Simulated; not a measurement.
# O-17 NMR of the central transition in Na₂SO₄

Cell: a structure deposited in the COD whose atoms were relaxed with PBE, the cell held.

Space group Cmcm (No. 63); a = 5.5900, b = 8.9300, c = 6.9800 Å.

| site | Wyckoff | site symmetry | x | y | z |
| --- | --- | --- | --- | --- | --- |
| Na1 | 4c | m2m | 0.5000 | 0.6885 | 0.2500 |
| Na3 | 4b | 2/m.. | 0.5000 | 0.0000 | 0.0000 |
| S | 4c | m2m | 0.5000 | 0.3505 | 0.2500 |
| O7 | 8g | ..m | 0.7820 | 0.9493 | 0.2500 |
| O11 | 8f | m.. | 0.5000 | 0.2544 | 0.0764 |

One atom of each set is listed; the run and its k-mesh use a cell of 14 atoms with edges of 5.27, 5.27, 6.98 Å.

Method: Kohn–Sham DFT, r2SCAN, plane waves and PAW, scalar-relativistic, 500 eV cutoff, Γ-centred 5×5×4 k-points, Fermi–Dirac smearing 0.02 eV.

O-17 has I = 5/2 and Q = -25.58 mb (Pyykkö 2018); at 9.4 T its Larmor frequency is ν₀ = 54.3 MHz. Only the quadrupole interaction is simulated: positions count from each site's isotropic chemical shift, and J coupling is left out, as are shift anisotropy and dipolar coupling, which fast spinning averages.

(1) Give C_Q, η, the quadrupolar product P_Q = |C_Q|(1 + η²/3)^½, the second-order isotropic shift and the breadth of the pattern (fast magic-angle spinning) for each O site.

Results:

(1) 

```tsv
site	first shell	C_Q (MHz)	η	P_Q (MHz)	δ_QIS (ppm)	breadth (kHz)
O7	1 S at 1.50 Å; also 4 Na at 2.39–2.81 Å	-8.64	0.08	8.65	-152	18.2
O11	1 S at 1.48 Å; also 4 Na at 2.33–3.10 Å	-8.58	0.03	8.59	-150	17.6
```

δ_QIS = −(ν_Q²/30ν₀²)[I(I+1) − 3/4](1 + η²/3) × 10⁶ ppm with ν_Q = 3|C_Q|/[2I(2I−1)]; it falls as 1/B₀² in ppm, and the breadth as 1/B₀ in kHz.

The broadest static pattern spans 46 kHz. The table holds for spinning faster than that; slower spinning leaves sidebands.

At O7 and O11 V_zz points along its bond to S (within 1°) in each case.

The largest force is 0.7 eV/Å, so the atoms aren't at the calculated equilibrium and relaxing them would move these values.

The run behind this (14 atoms in its input) took 60 s of wall time on one thread of Arm Neoverse V1. The command was `dft run input.yaml --threads 1 --pin off --max-ram 2560MiB --backend cpu --events-out ev --progress --plain --runs-dir out`. The host was shared, and the program was a development build.
